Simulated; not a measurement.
# Polymorphs of Mg3CdS2

Level of theory: DFT PBE, scalar-relativistic, plane waves, PAW. All cells share a 420 eV cutoff and Γ-centred k meshes spaced at most about 0.3 Å⁻¹ (about 0.25 or finer for metals, 2π included). No spin polarisation.

Energies over the elements count from the elements' standard structures at the same level, with no fitted energy shifts.

These are static total energies at zero pressure. Only the structures computed here compete, so a lower one can exist. No dispersion correction is applied, so the spacing and binding between layers, chains or molecules are poorly described (P-6m2 at 61.6 Å³/atom), and this can change margins and order among such cells. Kohn–Sham gaps at this level usually fall short of measured ones. The reference form of S is held partly by dispersion forces, which this level lacks.

Invented guesses were relaxed alike, and ends that match in structure were merged. ΔE counts from the first row. Coordination counts S atoms around Cd and Mg (those within 1.25 times the shortest such distance or 1.15 times the sum of covalent radii; a plus sign parts nearer from farther groups; the shortest distance is added where it is long for a bond; a slash parts the counts of unlike sites). The ends were matched against large subsets of the Crystallography Open Database and the Materials Project, so a missing match doesn't prove that a structure is unreported.

| # | reached from | type and space group | atoms | Å³/atom | coordination | ΔE (meV/atom) | gap on mesh (eV) | in databases |
| --- | --- | --- | --- | --- | --- | --- | --- | --- |
| 1 | NaSn2Pd3 type (P6mm), changed on relaxing | P6/mmm (No. 191) | 6 | 22.1 | Mg 4, Cd 12 from 4.2 Å | 0 | 0.00 | no match |
| 2 | LaMn2Ni3 type (P6/mmm) | P6/mmm (No. 191) | 6 | 22.3 | Mg 4, Cd 6 from 3.9 Å | 58 | 0.00 | no match |
| 3 | Li2ZnCu3 type (R-3m) | R-3m (No. 166) | 6 | 28.8 | Mg 2, Cd 6+2 from 3.7 Å | 299 | 0.00 | no match |
| 4 | random cell | P-6m2 (No. 187) | 6 | 61.6 | Mg 2, Cd 2 from 4.0 Å | 409 | 0.54 | no match |
| 5 | random cell | P6/mmm (No. 191) | 6 | 38.2 | Mg 2/6 from 3.9 Å, Cd 2 | 689 | 0.00 | no match |
| 6 | Ce2NiGe3 type (P-6m2) | P-6m2 (No. 187) | 6 | 22.7 | Mg 6 from 3.1 Å/6 from 3.4 Å, Cd 6 from 3.4 Å | 734 | 0.00 | no match |

The lowest: Space group P6/mmm (No. 191), hexagonal, a = 6.540 Å, c = 3.581 Å. Around Mg lie 4 S at 2.60 Å, 2 Cd at 3.27 Å and 4 Mg at 3.27 Å; Cd is surrounded by 6 Mg at 3.27 Å and 2 Cd at 3.58 Å; S has 6 Mg at 2.60 Å. Its energy over the elements is −0.65 eV/atom. Whether it is stable depends on the other phases of the system, which aren't compared here. An observed structure of this formula, if there is one, may be missing.

```xyz
6
Lattice="6.5399 0.0000 0.0000 -3.2699 5.6637 0.0000 0.0000 0.0000 3.5811" Properties=species:S:1:pos:R:3 pbc="T T T"
Mg   -1.6350    2.8318    0.0000
Mg    3.2699    0.0000    0.0000
Mg    1.6350    2.8318    0.0000
Cd    0.0000    0.0000    0.0000
S     3.2699    1.8879    1.7906
S     0.0000    3.7758    1.7906
```

The second: Space group P6/mmm (No. 191), hexagonal, a = 6.676 Å, c = 3.464 Å. Mg is surrounded by 4 S at 2.59 Å, 6 Mg at 3.34–3.46 Å and 4 Cd at 3.76 Å; Cd has 2 Cd at 3.46 Å, 12 Mg at 3.76 Å and 6 S at 3.85 Å; around S lie 6 Mg at 2.59 Å, 2 S at 3.46 Å, 3 S at 3.85 Å and 3 Cd at 3.85 Å. Counting S atoms around Cd and Mg, the first has Mg 4, Cd 12 from 4.2 Å and the second has Mg 4, Cd 6 from 3.9 Å. Cells relaxed within their symmetry can be saddle points.

```yaml
crystal:
  lattice:
    - [6.67611, 0.00000, 0.00000]
    - [-3.33805, 5.78168, 0.00000]
    - [0.00000, 0.00000, 3.46400]
  atoms:
    - { symbol: Mg, position: [0.00000, 0.50000, 0.50000] }
    - { symbol: Mg, position: [0.50000, 0.50000, 0.50000] }
    - { symbol: Mg, position: [0.50000, 0.00000, 0.50000] }
    - { symbol: Cd, position: [0.00000, 0.00000, 0.00000] }
    - { symbol: S, position: [0.66667, 0.33333, 0.00000] }
    - { symbol: S, position: [0.33333, 0.66667, 0.00000] }
```

Some candidate types were left out of the draw beforehand, so a known form may be missing.
